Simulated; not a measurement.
Method: DFT PBE, scalar-relativistic, plane waves, PAW. All cells share a 420 eV cutoff and Γ-centred k meshes spaced at most about 0.3 Å⁻¹ (about 0.25 or finer for metals, 2π included). No spin polarisation.

Temperature and zero-point effects are left out.

Question: Order these relaxed structures of Ta4Rh by energy, lowest first, with the energy over the lowest of them.
A. Space group Cmmm (No. 65), orthorhombic, a = 7.719 Å, b = 9.104 Å, c = 2.773 Å. Ta on a site of symmetry 2mm has 1 Rh at 2.49 Å, 3 Ta at 2.75–2.77 Å, 4 Ta at 2.98 Å and 4 Ta at 3.66 Å; Ta on a site of symmetry m2m has 2 Rh at 2.69 Å, 2 Ta at 2.77 Å, 4 Ta at 2.98 Å, 4 Ta at 3.66 Å and 2 Ta at 3.86 Å; Rh is surrounded by 2 Ta at 2.49 Å, 4 Ta at 2.69 Å and 2 Rh at 2.77 Å.
B. Space group Im-3m (No. 229), cubic, a = 5.955 Å. Ta has 2 Rh at 2.58 Å and 6 Ta at 2.98 Å; Rh is surrounded by 8 Ta at 2.58 Å.
C. Space group P-3m1 (No. 164), trigonal, a = 2.925 Å, c = 11.943 Å. Ta on its first site has 3 Rh at 2.77 Å and 9 Ta at 2.93–3.02 Å; around Ta on its second site lie 12 Ta at 2.93–3.04 Å; Rh is surrounded by 6 Ta at 2.77 Å and 6 Rh at 2.93 Å.

Answer: C (0 meV/atom), A (378 meV/atom), B (806 meV/atom). Counting all near atoms (those within 1.25 times the shortest distance at each site; a plus sign parts nearer from farther groups; a slash parts the counts of unlike sites): C has Ta 12, Rh 12; A has Ta 1+7/8, Rh 8; B has Ta 2+6, Rh 8. All come from invented guesses. Even the lowest of the cells shown lies +0.04 eV/atom against the elements.

Spin–orbit coupling, which can matter for Ta, is left out. Cells relaxed within their symmetry can be saddle points. Some structure types and database cells were kept out of the candidates from the start, so a known form may be missing.
